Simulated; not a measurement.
The calculation used DFT PBE, scalar-relativistic, plane waves, PAW. Settings: cutoff 420 eV, Γ-centred meshes spaced at most about 0.3 Å⁻¹, and about 0.25 Å⁻¹ or finer for metals (2π included), Gaussian smearing. No spin polarisation.

Each guess is relaxed in cell and atoms at zero pressure, on a coarse mesh first where it starts far from rest and then on a converged one. The steps can't lower the symmetry of the start, but it can rise. Energies are static (0 K, no zero-point motion).

Two unrelaxed guesses for Zr3AlN4:

A.

```yaml
crystal:
  lattice:
    - [3.30286, 0.00000, 0.00000]
    - [-1.65143, 2.86036, 0.00000]
    - [0.00000, 0.00000, 11.37865]
  atoms:
    - { symbol: Zr, position: [0.33333, 0.66667, 0.75000] }
    - { symbol: Zr, position: [0.33333, 0.66667, 0.25000] }
    - { symbol: Zr, position: [0.66667, 0.33333, 0.50000] }
    - { symbol: Al, position: [0.66667, 0.33333, 0.00000] }
    - { symbol: N, position: [0.00000, 0.00000, 0.62500] }
    - { symbol: N, position: [0.00000, 0.00000, 0.12500] }
    - { symbol: N, position: [0.00000, 0.00000, 0.87500] }
    - { symbol: N, position: [0.00000, 0.00000, 0.37500] }
```

B.

```yaml
crystal:
  lattice:
    - [4.75482, 0.00000, 0.00000]
    - [0.00000, 4.75482, 0.00000]
    - [0.00000, 0.00000, 4.75482]
  atoms:
    - { symbol: Zr, position: [0.50000, 0.00000, 0.00000] }
    - { symbol: Zr, position: [0.00000, 0.00000, 0.50000] }
    - { symbol: Zr, position: [0.00000, 0.50000, 0.00000] }
    - { symbol: Al, position: [0.50000, 0.50000, 0.50000] }
    - { symbol: N, position: [0.00000, 0.50000, 0.50000] }
    - { symbol: N, position: [0.50000, 0.50000, 0.00000] }
    - { symbol: N, position: [0.00000, 0.00000, 0.00000] }
    - { symbol: N, position: [0.50000, 0.00000, 0.50000] }
```

Task: Where do they end, and which end is lower?

Result: B ends lower, by 39 meV/atom. A: P-6m2 at 13.4 Å³/atom → P-6m2 at 11.4 Å³/atom; B: Pm-3m at 13.4 Å³/atom → Pm-3m at 11.7 Å³/atom. Counting N atoms around Al and Zr (those within 1.25 times the shortest such distance or 1.15 times the sum of covalent radii, 1.27 where that leaves under three; the shortest distance is added where it exceeds 1.18 times the sum of covalent radii), the end of A has Zr 6, Al 6 and the end of B has Zr 6, Al 6 from 2.3 Å. End of A. Conventional cell: a = 3.120 Å, c = 10.864 Å. Around Zr on a site of symmetry 3m lie 6 N at 2.27–2.30 Å, 9 Zr at 3.12–3.30 Å and 3 Al at 3.22 Å; Al has 6 N at 2.19 Å, 6 Al at 3.12 Å and 6 Zr at 3.22 Å; N on its first site has 3 Al at 2.19 Å, 3 Zr at 2.30 Å and 1 N at 2.48 Å; 2 more sites not described. End of B. Conventional cell: a = 4.535 Å. Around Zr lie 6 N at 2.27 Å, 4 Al at 3.21 Å and 8 Zr at 3.21 Å; Al has 6 N at 2.27 Å and 12 Zr at 3.21 Å; N on a site of symmetry 4/mmm is surrounded by 2 Al at 2.27 Å and 4 Zr at 2.27 Å; 1 more site not described.

Ends held by symmetry can be saddle points. Neither end is the lowest form computed: that has Zr and Al ordered on rock salt sites, space group R-3m (No. 166) and lies 102 meV/atom below the better end. Some structure types and database cells were kept out of the candidates from the start, so a known form may be missing.
